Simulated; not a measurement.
# Ga2SbP: a single-point run

Wanted: a converged single-point run for Ga2SbP, and a check of what comes out. The structure is shown as the input types it. The cell is built on a prototype (ordering on wurtzite) and needn't be the phase found in nature.

Method: density functional or hybrid calculation with the settings of its input, plane waves (as first typed).

1 further run of the same task is left out (it didn't finish).

### Step 1. The structure to begin with

The structure is trigonal, space group P3m1 (No. 156). The conventional cell has a = 4.086 Å, b = 4.086 Å, c = 6.757 Å, α = 90.00°, β = 90.00°, γ = 120.00°. P (site symmetry 3m) has 4 Ga at 2.37 to 2.46 Å as nearest neighbours. Sb (site symmetry 3m) is surrounded by 4 Ga at 2.57 to 2.65 Å. Ga (site symmetry 3m) has 1 P at 2.37 Å and 3 Sb at 2.57 Å as nearest neighbours. Around Ga (site symmetry 3m) lie 3 P at 2.46 Å and 1 Sb at 2.65 Å.

Structure file:

```
CELL_PARAMETERS angstrom
4.08552 0.00000 0.00000
-2.04276 3.53816 0.00000
0.00000 0.00000 6.75733
ATOMIC_POSITIONS crystal
P 0.66667 0.33333 0.99923
Sb 0.33333 0.66667 0.49738
Ga 0.66667 0.33333 0.64880
Ga 0.33333 0.66667 0.10459
```

### Step 2. Input and run

The input, input.yaml:

```yaml
crystal:
  lattice:
    - [4.0855190767, 0.0, 0.0]
    - [-2.0427595383, 3.538163308, 0.0]
    - [0.0, 0.0, 6.7573349523]
  atoms:
    - { symbol: P, position: [0.6666666667, 0.3333333333, -0.0007748173] }
    - { symbol: Sb, position: [0.3333333333, 0.6666666667, 0.4973796802] }
    - { symbol: Ga, position: [0.6666666667, 0.3333333333, 0.6488041178] }
    - { symbol: Ga, position: [0.3333333333, 0.6666666667, 0.1045910194] }
kpoints:
  mp_grid: { grid: [6, 6, 4] }
hamiltonian:
  xc: r2scan
scf:
  occupations: { method: cold, width: 1.5 }
  n_extra_bands: 5
output:
  forces: true
  stress: true
  eigenvalues: true
```

On the command line:

```bash
$ dft run input.yaml --threads 4 --pin off --max-ram 3686MiB --backend cpu --events-out ev --progress --plain --runs-dir out
```

**Question.** How will this run end, and is anything wrong with its input?

The program finished normally. Convergence says nothing about whether the input makes sense.

The suspect setting: scf.occupations.method is cold; scf.occupations.width is 1.5. The width is far wider than usual, so occupations near the Fermi level are blurred and the entropy term grows.

The test: set scf.occupations.method to fermi_dirac and scf.occupations.width to 0.02.

Time and hardware: of two timed runs behind this (inputs of 4 atoms), the shorter took 8 s of wall time and the longer 8.5 s, on 4 threads of Arm Neoverse N1. For example: r2SCAN single point, 8 s. The hosts were shared with other jobs. The program was a development build.
